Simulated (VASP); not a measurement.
# C₃H₆: saddle point by the improved dimer method

C₃H₆, molecule in box, 9 atoms in the cell.

| Functional | Barrier (eV) | Barrier with zero-point energies (eV) | Imaginary frequency (cm⁻¹) | Imaginary modes at the saddle | Attempt frequency (THz) | Time (s) |
|---|---|---|---|---|---|---|
| PBE | 0.085 | 0.076 | 210 | 1 | 5.7 | 771 |
| PBEsol | 0.089 | 0.080 | 217 | 1 | 5.8 | 573 |
| RPBE | 0.081 | 0.072 | 206 | 1 | 5.6 | 653 |

Limits: the rate treats all free modes as harmonic and leaves out rotations of the whole molecule.

## Input of the first row

INCAR.step1:
```
SYSTEM = H2C
PREC     = Normal         ! precision mode
ENCUT    = 400            ! plane-wave cutoff, eV
EDIFF    = 1E-7           ! SCF threshold, eV
ISMEAR   = 0              ! smearing method
SIGMA    = 0.01           ! smearing width, eV
ISYM     = 0            
LREAL    = .FALSE.        ! projectors in reciprocal space
LASPH    = .TRUE.         ! aspherical terms in the spheres
NELM     = 100            ! most SCF steps
ALGO     = Normal         ! electronic algorithm
LWAVE    = .FALSE.        ! write WAVECAR
LCHARG   = .FALSE.        ! write CHGCAR
GGA      = PE             ! functional
IBRION   = 2              ! ionic algorithm
NSW      = 100            ! ionic steps
ISIF     = 2              ! what is computed and relaxed
EDIFFG   = -0.005         ! ionic threshold
POTIM    = 0.5            ! step
```

INCAR.step2, as INCAR.step1 but for:
```
- IBRION = 2
- NSW = 100
- ISIF = 2
- EDIFFG = -0.005
- POTIM = 0.5
+ IBRION = 5
+ NFREE = 2
+ POTIM = 0.015
+ NSW = 1
```

INCAR.step3, as INCAR.step2 but for:
```
- IBRION = 5
- NFREE = 2
- POTIM = 0.015
- NSW = 1
+ IBRION = 44
+ NSW = 600
+ EDIFFG = -0.01
```

KPOINTS:
```
k-points
0
Gamma
  1 1 1
```

POSCAR.step1:
```
H2C
1.0
   11.0000000000      0.0000000000      0.0000000000
    0.0000000000     10.5000000000      0.0000000000
    0.0000000000      0.0000000000      9.0000000000
C H
3 6
Direct
    0.6183793852      0.5120181711      0.5001476467
    0.5009893852      0.5449207426      0.5001476467
    0.3973751124      0.4523969330      0.5001476467
    0.6465493852      0.4128655997      0.5001476467
    0.6901530215      0.5828424568      0.5001476467
    0.4770602033      0.6455815997      0.5001476467
    0.4303658397      0.3542112187      0.5001476467
    0.3395766579      0.4656807426      0.5979720911
    0.3395766579      0.4656807426      0.4023232023
```

POSCAR.step2:
```
H2C
1.0
   11.0000000000      0.0000000000      0.0000000000
    0.0000000000     10.5000000000      0.0000000000
    0.0000000000      0.0000000000      9.0000000000
C H
3 6
Direct
    0.6183231954      0.5120872316      0.5003310157
    0.5009331954      0.5449898031      0.5003310157
    0.3973189227      0.4524659936      0.5003310157
    0.6464931954      0.4129346602      0.5003310157
    0.6900968318      0.5829115174      0.5003310157
    0.4770040136      0.6456506602      0.5003310157
    0.4002333436      0.3912458443      0.5984817183
    0.3098469785      0.5022202825      0.4993427262
    0.3997759717      0.3916922140      0.4015182817
```

POSCAR.step3:
```
H2C
1.0
   11.0000000000      0.0000000000      0.0000000000
    0.0000000000     10.5000000000      0.0000000000
    0.0000000000      0.0000000000      9.0000000000
C H
3 6
Direct
    0.6183231954      0.5120872316      0.5003310157
    0.5009331954      0.5449898031      0.5003310157
    0.3973189227      0.4524659936      0.5003310157
    0.6464931954      0.4129346602      0.5003310157
    0.6900968318      0.5829115174      0.5003310157
    0.4770040136      0.6456506602      0.5003310157
    0.4002333436      0.3912458443      0.5984817183
    0.3098469785      0.5022202825      0.4993427262
    0.3997759717      0.3916922140      0.4015182817

   -0.0003552894      0.0007893680      0.0352105353
   -0.0004715552      0.0006854960     -0.0440204726
    0.0009136013     -0.0005417868      0.0162615714
   -0.0002913272      0.0007741563      0.2251755834
   -0.0003290164      0.0007160946     -0.0802250025
   -0.0009524160      0.0004940340     -0.2478553071
    0.3251049009     -0.3544963561     -0.2571563876
   -0.0035702866     -0.0016837900      0.5384664517
   -0.3175833613      0.3542865190     -0.2532794943
```

POSCAR.step4:
```
H2C
1.0
   11.0000000000      0.0000000000      0.0000000000
    0.0000000000     10.5000000000      0.0000000000
    0.0000000000      0.0000000000      9.0000000000
C H
3 6
Direct
    0.6188175619      0.5123663321      0.5003147602
    0.5014472000      0.5450424528      0.5001940842
    0.3966016982      0.4526914946      0.4999876264
    0.6477054434      0.4126591315      0.5002667885
    0.6906070770      0.5840780125      0.5004723847
    0.4783657139      0.6465412345      0.5002561783
    0.3988682331      0.3903000635      0.5983041235
    0.3086031932      0.5020794609      0.4999767350
    0.3990095499      0.3904400341      0.4015553915
```

POSCAR.step5:
```
H2C
1.0
   11.0000000000      0.0000000000      0.0000000000
    0.0000000000     10.5000000000      0.0000000000
    0.0000000000      0.0000000000      9.0000000000
C H
3 6
Direct
    0.6189099797      0.5122348199      0.5001488165
    0.5013694240      0.5442254013      0.5001473003
    0.3974474161      0.4522279437      0.5001462989
    0.6476491960      0.4125228341      0.5001480134
    0.6906153545      0.5840677813      0.5001513503
    0.4769723386      0.6454840056      0.5001474862
    0.4293388571      0.3529934919      0.5001470924
    0.3388613633      0.4662208693      0.5982135510
    0.3388617191      0.4662210597      0.4020789113
```

Commands (each step's output is kept before the next begins):
```
cat potpaw_PBE.64/C/POTCAR potpaw_PBE.64/H/POTCAR > POTCAR
cp INCAR.step1 INCAR
cp POSCAR.step1 POSCAR
mpirun -np 4 vasp_gam > vasp.out
cp INCAR.step2 INCAR
cp POSCAR.step2 POSCAR
mpirun -np 4 vasp_gam > vasp.out
# the block under the positions in POSCAR is the starting axis: the most unstable mode of the Hessian, divided by the root of the mass
cp INCAR.step3 INCAR
cp POSCAR.step3 POSCAR
mpirun -np 4 vasp_gam > vasp.out
# POSCAR: the saddle point
cp INCAR.step2 INCAR
cp POSCAR.step4 POSCAR
mpirun -np 4 vasp_gam > vasp.out
# POSCAR: the relaxed minimum
cp POSCAR.step5 POSCAR
mpirun -np 4 vasp_gam > vasp.out
```

Changes of the last row against the first:
```
(all steps)
- GGA = PE
+ GGA = RP
```

VASP 6.6.1 took 771 s on 4 cores (AMD EPYC 9R45 (Zen 5)), a shared host.
